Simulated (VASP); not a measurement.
CdTe in VASP 6.6.1, single-point calculation

INCAR

```
LCHARG = .FALSE.
METAGGA = M06L
IBRION = -1
ENCUT = 520
LREAL = .FALSE.
SIGMA = 0.1
ISMEAR = -5
AMIX = 0.2
PREC = Accurate
EDIFF = 1E-7
LWAVE = .FALSE.
ISIF = 2
NBANDS = 16
LASPH = .TRUE.
NSW = 0
NELM = 120
```

KPOINTS

```
KPOINTS created by Atomic Simulation Environment
0
Gamma
6 6 6
0 0 0
```

POSCAR

```
Cd Te
 1.0000000000000000
     0.0387691453000000    3.2859247103000002    3.2859247103000002
     3.2859247103000002    0.0387691453000000    3.2859247103000002
     3.2859247103000002    3.2859247103000002    0.0387691453000000
 Cd  Te
   1   1
Cartesian
  0.0077943716922222  0.0077943716922222  0.0077943716922222
  1.6448602697827774  1.6448602697827774  1.6448602697827774
```

The recommended PBE PAW datasets give the neutral cell 18 valence electrons.

Command

```
mpirun -np 1 vasp_std
```

Question: How does this run end, and what does it give?

Answer: It was cut off at its time limit.

OSZICAR

```
N       E                     dE             d eps       ncg     rms          rms(c)
DAV:   1    -0.741294605815E+09   -0.74129E+09   -0.67029E+09  1824   0.274E+07
DAV:   2    -0.100186636649E+10   -0.26057E+09   -0.25262E+09  1560   0.237E+08
DAV:   3    -0.100896076630E+10   -0.70944E+07   -0.68398E+07  1704   0.386E+07
DAV:   4    -0.100926326492E+10   -0.30250E+06   -0.30032E+06  1576   0.870E+06
DAV:   5    -0.100927687287E+10   -0.13608E+05   -0.13600E+05  1856   0.224E+06    0.157E+02
DAV:   6     0.650230690311E+03    0.10093E+10   -0.64958E+04  2048   0.985E+02    0.213E+03
DAV:   7    -0.588390319433E+02   -0.70907E+03   -0.74632E+03  1928   0.569E+02    0.145E+02
DAV:   8    -0.256311759609E+07   -0.25631E+07   -0.24371E+07  2032   0.909E+03    0.148E+02
DAV:   9     0.413393380704E+03    0.25635E+07   -0.52281E+04  1544   0.138E+03    0.188E+03
DAV:  10    -0.946772251144E+04   -0.98811E+04   -0.92965E+04  2040   0.575E+02    0.137E+02
...
DAV:  95     0.296898210138E+03    0.24880E+06   -0.43310E+04  1296   0.161E+03    0.127E+03
DAV:  96    -0.103305460525E+02   -0.30723E+03   -0.33344E+03  1560   0.396E+02    0.176E+02
DAV:  97    -0.363077298532E+02   -0.25977E+02   -0.28391E+02  1528   0.154E+02    0.114E+02
DAV:  98    -0.341805513237E+02    0.21272E+01   -0.24266E+02  1064   0.190E+03    0.114E+02
DAV:  99    -0.267946373308E+03   -0.23377E+03   -0.47494E+03  1632   0.843E+04    0.110E+02
DAV: 100     0.170346362922E+03    0.43829E+03   -0.10710E+04  2040   0.957E+05    0.111E+02
DAV: 101     0.629685053225E+04    0.61265E+04   -0.42525E+04  1776   0.126E+07    0.111E+02
DAV: 102     0.511008185701E+04   -0.11868E+04   -0.41399E+04  1968   0.197E+07    0.110E+02
DAV: 103    -0.453366006214E+05   -0.50447E+05   -0.34271E+05  2032   0.714E+07    0.107E+02
   1 F= -.45336601E+05 E0= -.45336601E+05  d E =0.000000E+00
```

Standard output (part)

```
POSCAR found type information on POSCAR CdTe
 POSCAR found :  2 types and       2 ions
 LDA part: xc-table for (None), standard interpolation
 POSCAR, INCAR and KPOINTS ok, starting setup
 WAVECAR not read
 entering main loop
 hard stop encountered!  aborting job ...
|     The electronic self-consistency was not achieved in the given           |
|     number of steps (NELM). The forces and other quantities evaluated       |
|     might not be reliable so examine the results carefully. If you find     |
|     spurious results, we suggest increasing NELM, if you were close to      |
|     convergence or switching to a different ALGO or adjusting the           |
|     density mixing parameters otherwise.                                    |
 soft stop encountered!  aborting job ...
|     Tetrahedron method does not include variations of the Fermi             |
|     occupations, so forces and stress will be inaccurate. We suggest        |
|     using a different smearing scheme ISMEAR = 1 or 2 for metals in         |
|     relaxations.                                                            |
 deleting file STOPCAR
```

Time and hardware: the VASP run behind this (2 atoms in its input) was stopped at its time limit after 15 min of wall time on one MPI rank of Intel Xeon Platinum 8488C. The host was shared, so the time is rough.
